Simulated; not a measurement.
**What a trial cell of NaSb relaxes into**

Level of theory: DFT PBE, scalar-relativistic, plane waves, PAW. Cutoff 420 eV, Γ-centred k mesh, Gaussian smearing, no spin polarisation in the final step.

NaSb was placed on the zinc blende structure type (F-43m, No. 216), with Na in place of Zn, Sb in place of S, at a guessed volume.

```xyz
2
Lattice="0.0000 3.1591 3.1591 3.1591 0.0000 3.1591 3.1591 3.1591 0.0000" Properties=species:S:1:pos:R:3 pbc="T T T"
Na    0.0000    0.0000    0.0000
Sb    4.7387    4.7387    4.7387
```

Cell and atoms relax at zero pressure; the relaxation can't lower the symmetry of the start. After a coarse first stage the cell is made exact in the group found at 0.06 Å.

Formation energies are uncorrected and refer to the elements' standard structures at the same level.

Q: Describe the relaxed structure.

A: It keeps F-43m (No. 216). The result has the zinc blende structure. Conventional cell: a = 7.004 Å. Around Na lie 4 Sb at 3.03 Å; Sb has 4 Na at 3.03 Å.

```xyz
2
Lattice="0.0000 3.5022 3.5022 3.5022 0.0000 3.5022 3.5022 3.5022 0.0000" Properties=species:S:1:pos:R:3 pbc="T T T"
Na    0.0000    0.0000    0.0000
Sb    5.2533    5.2533    5.2533
```

Q: What are its volume, energy, density and gap?

A: The volume per atom is 42.96 Å³ and the density is 2.80 g/cm³. The energy over the elements is 0.60 eV/atom. The gap on the 14×14×14 mesh is 0 eV (a metal).

The final run used a 14×14×14 mesh on its 2-atom cell and 0.10 eV smearing. The k mesh leaves about 4 meV/atom of noise in metals. Spin–orbit coupling is left out. Symmetry constrained the relaxation, so the result can be a saddle point.

Cost: 3 runs of about 0.78 core-minutes in all, on Intel Xeon 6975P-C (Granite Rapids) (shared hosts).